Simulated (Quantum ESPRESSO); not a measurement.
# GdO (P-6m2) in Quantum ESPRESSO: further runs

Aim: see how the results for GdO move with the level of theory and the settings. Levels: LDA+U, PBEsol+U, PBE+U, revPBE+U, RPBE+U, PW91+U. Tasks: single point.

Everything below comes from runs of Quantum ESPRESSO 7.5. Logs are shortened: lines on timing, memory, paths and dates and some standing lists are left out, and cuts for length are marked.

## (1) The structure

Symmetry: P-6m2, No. 187, hexagonal system. The conventional cell has a = 3.113 Å, b = 3.113 Å, c = 3.038 Å, α = 90.00°, β = 90.00°, γ = 120.00°. Gd (site symmetry -6m2) is surrounded by 6 O at 2.35 Å. O (site symmetry -6m2) has 6 Gd at 2.35 Å as nearest neighbours.

The cell comes from a database or a generator and needn't be the stable form of this composition.

## (2) Single point, LDA+U, collinear spin, antiferromagnetic start

pw.in

```
&CONTROL
  calculation = 'scf'
  prefix = 'pwscf'
  outdir = './tmp'
  pseudo_dir = './pseudo'
  tprnfor = .true.
  tstress = .true.
  disk_io = 'nowf'
/
&SYSTEM
  ibrav = 0
  nat = 4
  ntyp = 4
  ecutwfc = 55
  ecutrho = 440
  nbnd = 36
  input_dft = 'pz'
  occupations = 'smearing'
  smearing = 'gaussian'
  degauss = 0.00367493
  nspin = 2
  starting_magnetization(1) = 0.3889
  starting_magnetization(2) = 0
  starting_magnetization(3) = -0.3889
  starting_magnetization(4) = -0
/
&ELECTRONS
  conv_thr = 1.6d-07
  electron_maxstep = 100
  mixing_beta = 0.7
  mixing_ndim = 20
/
ATOMIC_SPECIES
Gd1  157.2500 Gd.paw.z_18.atompaw.wentzcovitch.v1.2.upf
O1    15.9990 O.pbe-n-kjpaw_psl.0.1.UPF
Gd2  157.2500 Gd.paw.z_18.atompaw.wentzcovitch.v1.2.upf
O2    15.9990 O.pbe-n-kjpaw_psl.0.1.UPF
CELL_PARAMETERS angstrom
   3.1132995800    0.0000000000    0.0000000000
  -3.1132995800    5.3923930400    0.0000000000
   0.0000000000    0.0000000000    3.0384261400
ATOMIC_POSITIONS crystal
Gd1    0.0000000000    0.0000000000    0.0000000000
O1     0.6666666667    0.1666666667    0.5000000000
Gd2    0.0000000000    0.5000000000    0.0000000000
O2     0.6666666667    0.6666666667    0.5000000000
K_POINTS automatic
5 5 4 0 0 0
HUBBARD {atomic}
U Gd1-4f 7.0
U Gd2-4f 7.0
```

Potentials or basis: SSSP 1.3 efficiency PBE.

The run is started by

```sh
OMP_NUM_THREADS=1 mpirun -n 2 pw.x -nk 2 -in pw.in > pw.out
```

pw.out:

```text
This program is part of the open-source Quantum ESPRESSO suite
     for quantum simulation of materials; please cite
         "P. Giannozzi et al., J. Phys.:Condens. Matter 21 395502 (2009);
         "P. Giannozzi et al., J. Phys.:Condens. Matter 29 465901 (2017);
         "P. Giannozzi et al., J. Chem. Phys. 152 154105 (2020);
     in publications or presentations arising from this work. More details at

     file Gd.paw.z_18.atompaw.wentzcovitch.v1.2.upf: wavefunction(s)  6S 0P 5D 0D 4F 0F renormalized
     file O.pbe-n-kjpaw_psl.0.1.UPF: wavefunction(s)  2P renormalized
     file Gd.paw.z_18.atompaw.wentzcovitch.v1.2.upf: wavefunction(s)  6S 0P 5D 0D 4F 0F renormalized
     file O.pbe-n-kjpaw_psl.0.1.UPF: wavefunction(s)  2P renormalized

     IMPORTANT: XC functional enforced from input :
     Exchange-correlation= PZ
                           (   1   1   0   0   0   0   0)
     Any further DFT definition will be discarded
     Please, verify this is what you really want

     Message from routine setup:
     using ibrav=0 with symmetry is DISCOURAGED, use correct ibrav instead

     K-points division:     npool     =       2
     Subspace diagonalization in iterative solution of the eigenvalue problem:
     a serial algorithm will be used

     G-vector sticks info
     --------------------
     sticks:   dense  smooth     PW     G-vecs:    dense   smooth      PW
     Sum        2095    1043    325                53665    18929    3303

     Using Slab Decomposition

     bravais-lattice index     =            0
     lattice parameter (alat)  =       5.8833  a.u.
     unit-cell volume          =     344.2292 (a.u.)^3
     number of atoms/cell      =            4
     number of atomic types    =            4
     number of electrons       =        48.00
     number of Kohn-Sham states=           36
     kinetic-energy cutoff     =      55.0000  Ry
     charge density cutoff     =     440.0000  Ry
     scf convergence threshold =      1.6E-07
     mixing beta               =       0.7000
     number of iterations used =           20  plain     mixing
     Exchange-correlation= PZ
                           (   1   1   0   0   0   0   0)
     Hubbard projectors: atomic
     Hubbard parameters of DFT+U (Dudarev formulation) in eV:
     U(Gd1-4f) =  7.0000
     U(Gd2-4f) =  7.0000

     Internal variables: lda_plus_u =T, lda_plus_u_kind = 0

     Internal variables: orbital_resolved =F, hub_pot_fix =F, apply_U = F

     celldm(1)=   5.883284  celldm(2)=   0.000000  celldm(3)=   0.000000
     celldm(4)=   0.000000  celldm(5)=   0.000000  celldm(6)=   0.000000

     crystal axes: (cart. coord. in units of alat)
               a(1) = (   1.000000   0.000000   0.000000 )
               a(2) = (  -1.000000   1.732051   0.000000 )
               a(3) = (   0.000000   0.000000   0.975950 )

     reciprocal axes: (cart. coord. in units 2 pi/alat)
               b(1) = (  1.000000  0.577350 -0.000000 )
               b(2) = (  0.000000  0.577350  0.000000 )
               b(3) = (  0.000000 -0.000000  1.024642 )

     PseudoPot. # 1 for Gd read from file:
     Gd.paw.z_18.atompaw.wentzcovitch.v1.2.upf
     Pseudo is Projector augmented-wave + core cor, Zval = 18.0
     Generated using ATOMPAW code
     Shape of augmentation charge: BESSEL
     Using radial grid of 1110 points,  8 beta functions with:
                l(1) =   0
                l(2) =   0
                l(3) =   1
                l(4) =   1
                l(5) =   2
                l(6) =   2
                l(7) =   3
                l(8) =   3
     Q(r) pseudized with 0 coefficients

     PseudoPot. # 2 for O  read from file:
     O.pbe-n-kjpaw_psl.0.1.UPF
     Pseudo is Projector augmented-wave + core cor, Zval =  6.0
     Generated using "atomic" code by A. Dal Corso  v.5.0.99 svn rev. 10869
     Shape of augmentation charge: BESSEL
     Using radial grid of 1095 points,  4 beta functions with:
                l(1) =   0
                l(2) =   0
                l(3) =   1
                l(4) =   1
     Q(r) pseudized with 0 coefficients

     PseudoPot. # 3 for Gd read from file:
     Gd.paw.z_18.atompaw.wentzcovitch.v1.2.upf
     Pseudo is Projector augmented-wave + core cor, Zval = 18.0
     Generated using ATOMPAW code
     Shape of augmentation charge: BESSEL
     Using radial grid of 1110 points,  8 beta functions with:
[... 163 lines left out ...]
       0.000  0.000  0.000  0.000  1.000  0.000  0.000
       0.000  0.000  0.000  0.000  0.000  1.000  0.000
       0.000  0.000  0.000  0.000  0.000  0.000  1.000
     occupation matrix ns (before diag.):
       1.000  0.000  0.000  0.000  0.000  0.000  0.000
       0.000  1.000  0.000  0.000  0.000  0.000  0.000
       0.000  0.000  1.000  0.000  0.000  0.000  0.000
       0.000  0.000  0.000  1.000  0.000  0.000  0.000
       0.000  0.000  0.000  0.000  1.000  0.000  0.000
       0.000  0.000  0.000  0.000  0.000  1.000  0.000
       0.000  0.000  0.000  0.000  0.000  0.000  1.000

     Number of occupied Hubbard levels =   14.0000

     Atomic wfc used for Hubbard projectors are NOT orthogonalized

     Starting wfcs are   72 randomized atomic wfcs
     Checking if some PAW data can be deallocated...

     Self-consistent Calculation

     iteration #  1     ecut=    55.00 Ry     beta= 0.70
     Davidson diagonalization with overlap
     ethr =  1.00E-02,  avg # of iterations =  2.0

     =================== HUBBARD OCCUPATIONS ===================
     ------------------------ ATOM    1 ------------------------
     Tr[ns(  1)] (up, down, total) =   6.99252  0.05188  7.04440
     Atomic magnetic moment for atom   1 =   6.94064
     SPIN  1
     eigenvalues:
       0.998  0.999  0.999  0.999  0.999  0.999  0.999
     eigenvectors (columns):
      -0.000  0.952 -0.000  0.000  0.000  0.307 -0.000
       0.000 -0.000 -0.814  0.000  0.581 -0.000 -0.000
       0.195  0.000  0.000  0.981 -0.000 -0.000  0.000
      -0.000  0.307 -0.000  0.000 -0.000 -0.952  0.000
[... 127 lines left out ...]
     total magnetization       =    -0.00 Bohr mag/cell
     absolute magnetization    =    14.49 Bohr mag/cell

     iteration #  7     ecut=    55.00 Ry     beta= 0.70
     Davidson diagonalization with overlap
     c_bands:  1 eigenvalues not converged
     ethr =  2.93E-06,  avg # of iterations =  6.6

     total energy              =   -1419.91987353 Ry
     estimated scf accuracy    <       0.00010920 Ry

     total magnetization       =     0.00 Bohr mag/cell
     absolute magnetization    =    14.49 Bohr mag/cell
[... 41 lines left out ...]
     iteration # 12     ecut=    55.00 Ry     beta= 0.70
     Davidson diagonalization with overlap
     ethr =  1.30E-09,  avg # of iterations =  3.1

     Magnetic moment per site  (integrated on atomic sphere of radius R)
     atom   1 (R=0.312)  charge= 14.1280  magn=  6.9193
     atom   2 (R=0.312)  charge=  6.3085  magn=  0.0022
     atom   3 (R=0.312)  charge= 14.1281  magn= -6.9195
     atom   4 (R=0.312)  charge=  6.3085  magn= -0.0023

     End of self-consistent calculation

     =================== HUBBARD OCCUPATIONS ===================
     ------------------------ ATOM    1 ------------------------
     Tr[ns(  1)] (up, down, total) =   6.99846  0.06137  7.05983
     Atomic magnetic moment for atom   1 =   6.93709
     SPIN  1
     eigenvalues:
       0.999  1.000  1.000  1.000  1.000  1.000  1.000
     eigenvectors (columns):
      -0.000 -0.000 -0.972  0.000 -0.000  0.000 -0.233
      -0.000  0.594  0.000  0.000 -0.805 -0.000  0.000
       0.135  0.000  0.000  0.991  0.000  0.000  0.000
      -0.000  0.000 -0.233  0.000  0.000 -0.000  0.972
      -0.000  0.000 -0.000  0.000  0.000 -1.000 -0.000
      -0.000  0.805 -0.000 -0.000  0.594  0.000 -0.000
       0.991  0.000 -0.000 -0.135  0.000 -0.000  0.000
     occupation matrix ns (before diag.):
[... 55 lines left out ...]
      -0.000  0.000 -0.233  0.000  0.000 -0.000  0.972
      -0.000  0.000 -0.000  0.000  0.000 -1.000 -0.000
      -0.000  0.805 -0.000 -0.000  0.594  0.000 -0.000
       0.991  0.000 -0.000 -0.136  0.000 -0.000  0.000
     occupation matrix ns (before diag.):
       1.000  0.000  0.000 -0.000 -0.000  0.000  0.000
       0.000  1.000 -0.000 -0.000  0.000 -0.000 -0.000
       0.000 -0.000  1.000  0.000 -0.000  0.000 -0.000
      -0.000 -0.000  0.000  1.000 -0.000 -0.000  0.000
      -0.000  0.000 -0.000 -0.000  1.000 -0.000  0.000
       0.000 -0.000  0.000 -0.000 -0.000  1.000  0.000
       0.000 -0.000 -0.000  0.000  0.000  0.000  0.999

     Number of occupied Hubbard levels =   14.1197

 ------ SPIN UP ------------

          k = 0.0000 0.0000 0.0000 (  2373 PWs)   bands (ev):

   -25.7199 -22.8527  -4.7182  -2.6915  -2.4262  -1.1738  -0.4369  -0.4082
    -0.1807   1.6414  11.2792  11.2933  11.3318  11.4115  11.4666  11.4689
    11.5100  12.6485  13.9263  14.3665  14.3667  15.3385  15.5262  17.2364
    18.0001  20.6224  22.8448  23.0777  23.1837  23.2123  23.4198  23.5059
    23.6943  23.7148  23.8775  23.9597
[... 195 lines left out ...]
   -25.5015 -22.6074  -4.3181  -3.6798  -3.2657  -2.3708  -1.5587  -1.1607
     1.1742   1.4481  11.2665  11.2743  11.3239  11.3891  11.4429  11.5052
    11.5156  13.0937  13.4635  13.5829  13.8028  14.4406  14.7487  20.0990
    20.8839  22.3484  22.9137  23.0307  23.2130  23.4125  23.4500  23.4853
    23.6847  23.9621  24.5439  24.7531

          k = 0.4000-0.0000-0.5123 (  2370 PWs)   bands (ev):

   -25.4147 -22.5052  -4.2683  -3.7679  -3.1417  -2.4443  -1.7060  -0.9485
    -0.1364   0.8362  11.2360  11.3742  11.4037  11.4716  11.5027  11.5378
    11.5571  11.8437  12.9587  13.4858  13.8745  14.8933  15.3651  20.2589
    21.4947  22.5080  23.0308  23.0480  23.2361  23.4660  23.4834  23.6030
    23.6143  24.2880  25.0580  25.4365

 ------ SPIN DOWN ----------

          k = 0.0000 0.0000 0.0000 (  2373 PWs)   bands (ev):

   -25.7207 -22.8520  -4.7185  -2.6922  -2.4269  -1.1738  -0.4369  -0.4076
    -0.1801   1.6415  11.2786  11.2927  11.3311  11.4108  11.4658  11.4682
    11.5093  12.6484  13.9262  14.3664  14.3666  15.3385  15.5261  17.2360
    18.0001  20.6223  22.8451  23.0781  23.1843  23.2127  23.4204  23.5065
    23.6950  23.7149  23.8776  23.9598
[... 195 lines left out ...]
   -25.5022 -22.6068  -4.3188  -3.6803  -3.2664  -2.3706  -1.5584  -1.1602
     1.1743   1.4482  11.2658  11.2736  11.3232  11.3884  11.4423  11.5045
    11.5149  13.0936  13.4634  13.5827  13.8027  14.4405  14.7487  20.0987
    20.8836  22.3485  22.9141  23.0313  23.2136  23.4131  23.4506  23.4859
    23.6850  23.9621  24.5442  24.7534

          k = 0.4000-0.0000-0.5123 (  2370 PWs)   bands (ev):

   -25.4155 -22.5046  -4.2689  -3.7687  -3.1423  -2.4439  -1.7055  -0.9480
    -0.1365   0.8363  11.2354  11.3735  11.4030  11.4709  11.5020  11.5371
    11.5564  11.8435  12.9586  13.4857  13.8745  14.8932  15.3651  20.2586
    21.4944  22.5080  23.0313  23.0485  23.2366  23.4666  23.4840  23.6034
    23.6149  24.2881  25.0579  25.4362

     the Fermi energy is    19.7971 ev

!    total energy              =   -1419.91992937 Ry
     total all-electron energy =     -1637.613714 Ry
     estimated scf accuracy    <       0.00000012 Ry
     smearing contrib. (-TS)   =      -0.00047631 Ry
     internal energy E=F+TS    =   -1419.91945306 Ry

     The total energy is F=E-TS. E is the sum of the following terms:
     one-electron contribution =    -120.57421284 Ry
     hartree contribution      =     107.32951540 Ry
     xc contribution           =     -62.20006634 Ry
     ewald contribution        =    -425.19368723 Ry
     Hubbard energy            =       0.03207656 Ry
     one-center paw contrib.   =    -919.31307862 Ry

     total magnetization       =    -0.00 Bohr mag/cell
     absolute magnetization    =    14.51 Bohr mag/cell

     convergence has been achieved in  12 iterations

     Forces acting on atoms (cartesian axes, Ry/au):

     atom    1 type  1   force =     0.00000000    0.00067429    0.00000000
     atom    2 type  2   force =     0.00000000   -0.00075915    0.00000000
     atom    3 type  3   force =     0.00000000    0.00078197    0.00000000
     atom    4 type  4   force =     0.00000000   -0.00069710    0.00000000

     Total force =     0.001459     Total SCF correction =     0.000681
     SCF correction compared to forces is large: reduce conv_thr to get better values

     Computing stress (Cartesian axis) and pressure

          total   stress  (Ry/bohr**3)                   (kbar)     P=      240.43
   0.00171934   0.00000000   0.00000000          252.92        0.00        0.00
   0.00000000   0.00169254   0.00000000            0.00      248.98        0.00
   0.00000000   0.00000000   0.00149139            0.00        0.00      219.39

=------------------------------------------------------------------------------=
   JOB DONE.
=------------------------------------------------------------------------------=
```

Run time: 75 s. Hardware: 2 MPI ranks of Arm Neoverse V2, shared host; peak memory 0.82 GiB.

Results:

```
Free energy                                           : -19318.9948 eV
Pressure                                              : 24.0 GPa
Largest force                                         : 0.020 eV/Å
Band gap on the k mesh                                : none (metal or under the smearing width)
Net moment                                            : 0.00 μB per cell
Absolute moment                                       : 14.51 μB per cell
Site moments                                          : Gd +6.92, -6.92; O +0.00, -0.00 μB
Valence electrons inside the program's atomic spheres : Gd 14.13; O 6.31
```

Forces on the atoms (eV/Å):
```
Gd   0.000  0.017  0.000
O    0.000 -0.020  0.000
Gd   0.000  0.020  0.000
O    0.000 -0.018  0.000
```

Stress tensor (GPa, compression positive):
```
25.29  0.00  0.00
 0.00 24.90  0.00
 0.00  0.00 21.94
```

Eigenvalues of the final occupation matrices:
```
    site  spin  trace                         eigenvalues
Gd1 1 4f     1   7.00  1.00 1.00 1.00 1.00 1.00 1.00 1.00
Gd1 1 4f     2   0.06  0.01 0.01 0.01 0.01 0.01 0.01 0.01
Gd2 3 4f     1   0.06  0.01 0.01 0.01 0.01 0.01 0.01 0.01
Gd2 3 4f     2   7.00  1.00 1.00 1.00 1.00 1.00 1.00 1.00
```

Caveat: the k mesh is coarse (spacing up to 0.52 Å⁻¹), so the values aren't converged; the potentials were made for another functional, which shifts forces and pressure; spin-orbit coupling is left out, which moves the levels of the heavy elements.

## (3) Single point, PBEsol+U, collinear spin, antiferromagnetic start

pw.in, as its differences from that of step 2:

```diff
@@ -16,3 +16,3 @@
   nbnd = 36
-  input_dft = 'pz'
+  input_dft = 'pbesol'
   occupations = 'smearing'
```

Potentials or basis: SSSP 1.3 efficiency PBE.

The run is started by

```sh
OMP_NUM_THREADS=1 mpirun -n 2 pw.x -nk 2 -in pw.in > pw.out
```

Run time: 86 s. Hardware: 2 MPI ranks of Arm Neoverse V2, shared host; peak memory 0.84 GiB.

Results (log left out):

| Property | Result |
| --- | --- |
| Free energy | -19530.9599 eV |
| Pressure | 29.7 GPa |
| Largest force | 0.030 eV/Å |
| Band gap on the k mesh | none (metal or under the smearing width) |
| Net moment | 0.00 μB per cell |
| Absolute moment | 14.75 μB per cell |
| Site moments | Gd +6.95, -6.95; O +0.01, -0.01 μB |
| Valence electrons inside the program's atomic spheres | Gd 14.13; O 6.31 |

Forces in eV/Å, atoms in the order of the input:
```
Gd   0.000 -0.030  0.000
O    0.000  0.021  0.000
Gd   0.000 -0.013  0.000
O    0.000  0.022  0.000
```

Stress tensor (GPa, compression positive):
```
31.14  0.00  0.00
 0.00 31.05  0.00
 0.00  0.00 27.04
```

Levels at points of the mesh, in eV from the Fermi level:
Spin up:
```
            k point  band 22  band 23  band 24  band 25  band 26  band 27
 (0.00, 0.00, 0.00)    -4.46    -4.27    -2.65    -1.64     0.83     3.21
(0.00, 0.00, -0.50)    -5.02    -5.00     0.81     1.77     1.83     2.14
```
Spin down:
```tsv
k point	band 21	band 22	band 23	band 24	band 25	band 26	band 27	band 28
(0.00, 0.00, 0.00)	-5.42	-4.46	-4.27	-2.65	-1.64	0.83	3.21	3.44
(0.00, 0.00, -0.50)	-6.07	-5.02	-5.00	0.81	1.77	1.83	2.14	2.91
```

Eigenvalues of the final occupation matrices:
```
    site  spin  trace                         eigenvalues
Gd1 1 4f     1   7.00  1.00 1.00 1.00 1.00 1.00 1.00 1.00
Gd1 1 4f     2   0.06  0.01 0.01 0.01 0.01 0.01 0.01 0.01
Gd2 3 4f     1   0.06  0.01 0.01 0.01 0.01 0.01 0.01 0.01
Gd2 3 4f     2   7.00  1.00 1.00 1.00 1.00 1.00 1.00 1.00
```

Caveat: the k mesh is coarse (spacing up to 0.52 Å⁻¹), so the values aren't converged; the potentials were made for another functional, which shifts forces and pressure; the pressure on the cell as given is tens of GPa; spin-orbit coupling is left out, which moves the levels of the heavy elements. The state reached can hang on the start; a lower one may exist.

[end of part 1 of 2]
